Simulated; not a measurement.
Level of theory: DFT PBE, scalar-relativistic, plane waves, PAW. All cells share a 420 eV cutoff and Γ-centred k meshes spaced at most about 0.3 Å⁻¹ (about 0.25 or finer for metals, 2π included). No spin polarisation.

Temperature and zero-point effects are left out.

Two relaxed structures of Ge₄I:

A.

```xyz
5
Lattice="6.0708 0.0000 0.0000 0.0000 6.0708 0.0000 0.0000 0.0000 5.9343" Properties=species:S:1:pos:R:3 pbc="T T T"
Ge    1.2743    3.0354    0.0000
Ge    4.7965    3.0354    0.0000
Ge    3.0354    4.7965    0.0000
Ge    3.0354    1.2743    0.0000
I     3.0354    3.0354    2.9672
```

B.

```xyz
5
Lattice="2.8256 1.6314 5.7065 -2.8256 1.6314 5.7065 0.0000 -3.2627 5.7065" Properties=species:S:1:pos:R:3 pbc="T T T"
Ge    0.0000   -1.6314    2.8532
Ge    1.4128    0.8157    2.8532
Ge   -1.4128    0.8157    2.8532
Ge    0.0000    0.0000    8.5597
I     0.0000    0.0000    0.0000
```

Question: Which would you expect to be lower, and how large is the difference?

Answer: B is lower, by 97 meV/atom. A has space group P4/mmm (No. 123), 43.7 Å³/atom and no gap on its mesh; B has space group R-3m (No. 166), 31.6 Å³/atom and no gap. Counting Ge atoms around I (those within 1.25 times the shortest such distance or 1.15 times the sum of covalent radii; the shortest distance is added where it is long for a bond), A has I 8 from 3.5 Å and B has I 6 from 3.3 Å. A holds Ge–Ge nets (shortest 2.49 Å); in B the shortest Ge–Ge distance is 2.83 Å, near bonding range too. The denser one is the lower, and pressure would at first widen the difference. Even the lower one lies +0.42 eV/atom against the reference forms of the elements (uncorrected), so neither is stable at this level. Both come from invented guesses. The lowest form computed isn't among them: it has space group Imm2 (No. 44), 27.0 Å³/atom and lies 260 meV/atom below the best shown.

These runs have no spin–orbit coupling, which can matter for I. Cells relaxed within their symmetry can be saddle points. Some structure types and database cells were kept out of the candidates from the start, so a known form may be missing.
